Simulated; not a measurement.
Theory: DFT PBE, scalar-relativistic, plane waves, PAW. All cells share a 420 eV cutoff and Γ-centred k meshes spaced about 0.3 Å⁻¹ or finer (0.25 for metals, 2π included). No spin polarisation.

Structures of MgW, relaxed with PBE:

A. Space group P4/mmm (No. 123), tetragonal, a = 2.717 Å, c = 4.639 Å. Around Mg lie 4 Mg at 2.72 Å and 8 W at 3.01 Å; W is surrounded by 4 W at 2.72 Å and 8 Mg at 3.01 Å.

B. Space group R-3m (No. 166), trigonal, a = 2.850 Å, c = 14.751 Å. Mg has 6 Mg at 2.85 Å and 6 W at 2.96 Å; W has 6 W at 2.85 Å and 6 Mg at 2.96 Å.

With PBE the energies per atom relative to A are: B +44 meV.

Question: Does r2SCAN, as single points on these cells at 500 eV, keep the order?

Answer: The order stays A < B.

```
cell   group  coarse PBE screen (meV/atom, to 10)  PBE, fine mesh (meV/atom)  r2SCAN at the PBE cell (meV/atom)  r2SCAN pressure (GPa)  gap PBE (eV)  gap r2SCAN (eV)
   A  P4/mmm                                    0                          0                                  0                   -2.1          0.00             0.00
   B    R-3m                                   80                         44                                 42                   -1.8          0.00             0.00
```

Energies count from A, gaps are read on the mesh, and pressure is positive in compression.

Even the lowest cell shown lies +0.49 eV/atom against the elements' standard structures at this level. Spin–orbit coupling, which can matter for W, is left out. With atoms moved at random, A (by 31 meV/atom) and B (by 73 meV/atom) fell into a lower structure.

Wall times with 2 atoms in the input, where recorded: r2SCAN single point (2 runs), 11 to 29 s each; PBE cell relaxation (2 runs), 25 to 44 s each. They ran on one thread of Intel Xeon Platinum 8488C (Sapphire Rapids). Launch command: `dft run input.yaml --threads 1 --pin off --max-ram 2560MiB --backend cpu --events-out ev --progress --plain --runs-dir out`. This isn't a like-for-like benchmark. The hosts were shared, so the times are rough. The program was a development build.
